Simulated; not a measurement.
All numbers below come from an electronic-structure code, DFT PBE, scalar-relativistic, plane waves, PAW. Each cell gets a short relaxation within its symmetry: 420 eV, a coarse mesh through Γ, smearing of 0.2 eV, at most 16 steps to 0.08 eV/Å and 0.8 GPa. No spin polarisation. Energies are free energies per atom, good to about 0.1 eV/atom between metallic cells, end volumes are rough, and groups of ends are read at 0.1 Å.

Two unrelaxed guesses for AlBSb₃P₂:

Cell 1.

```cif
data_structure
_symmetry_space_group_name_H-M 'Amm2'
_symmetry_Int_Tables_number 38
_cell_length_a 3.8896
_cell_length_b 9.3447
_cell_length_c 9.3877
_cell_angle_alpha 90.000
_cell_angle_beta 90.000
_cell_angle_gamma 90.000
_cell_volume 341.22
loop_
_atom_site_label
_atom_site_type_symbol
_atom_site_symmetry_multiplicity
_atom_site_Wyckoff_symbol
_atom_site_fract_x
_atom_site_fract_y
_atom_site_fract_z
_atom_site_occupancy
Al1 Al 2 a 0.00000 0.50000 0.27549 1
B1 B 2 a 0.00000 0.50000 0.49763 1
Sb1 Sb 2 a 0.00000 0.50000 0.73033 1
Sb2 Sb 4 d 0.00000 0.23449 0.99837 1
P1 P 4 e 0.50000 0.25540 0.24990 1
```

Cell 2.

```cif
data_structure
_symmetry_space_group_name_H-M 'P2'
_symmetry_Int_Tables_number 3
_cell_length_a 5.2700
_cell_length_b 5.2700
_cell_length_c 5.2700
_cell_angle_alpha 90.000
_cell_angle_beta 90.000
_cell_angle_gamma 90.000
_cell_volume 146.36
loop_
_atom_site_label
_atom_site_type_symbol
_atom_site_symmetry_multiplicity
_atom_site_Wyckoff_symbol
_atom_site_fract_x
_atom_site_fract_y
_atom_site_fract_z
_atom_site_occupancy
Al1 Al 1 a 0.00000 0.00000 0.00000 1
B1 B 1 c 0.50000 0.50000 0.00000 1
Sb1 Sb 2 e 0.25000 0.75000 0.75000 1
Sb2 Sb 1 d 0.50000 0.00000 0.50000 1
P1 P 2 e 0.75000 0.25000 0.75000 1
```

Q: Compare their energies before and after the relaxation.

A: As given, cell 1 is lower by 0.72 eV/atom. Relaxed, cell 2 is lower by 0.26 eV/atom, so the order turns round. Cell 1 goes from Amm2 at 24.4 Å³/atom to Amm2 at 21.5 Å³/atom and gains 0.14 eV/atom. Cell 2 goes from P2 at 20.9 Å³/atom to P2 at 24.1 Å³/atom and gains 1.11 eV/atom. The closest pair in cell 1 goes from Al–B at 2.09 Å to Al–B at 2.22 Å. The closest pair in cell 2 goes from Al–P, Al–Sb and B–P at 2.28 Å to B–P at 1.95 Å. At the end: counting Al, B or Sb atoms around P (for each partner element, those within 1.25 times its shortest distance or 1.15 times the sum of covalent radii, where it is the nearest in units of that sum or under 1.3; a plus sign parts groups by distance over the sum of covalent radii), cell 1 has P 6+2 and cell 2 has P 3. Cell 2 holds Sb–Sb units of three or more atoms (shortest 2.95 Å); in cell 1 the shortest Sb–Sb distance is 3.23 Å, near bonding range too.

Spin–orbit coupling, which can matter for Sb, is left out.

Cost: of two of the runs behind this (PBE cell relaxation; inputs of 7 atoms), the shorter took 57 s of wall time and the longer 86 s, on one thread of Intel Xeon Platinum 8488C (Sapphire Rapids). Launch command: `dft run input.yaml --threads 1 --pin off --max-ram 2560MiB --backend cpu --events-out ev --progress --plain --runs-dir out`. The hosts were shared with other jobs. The program was a development build.
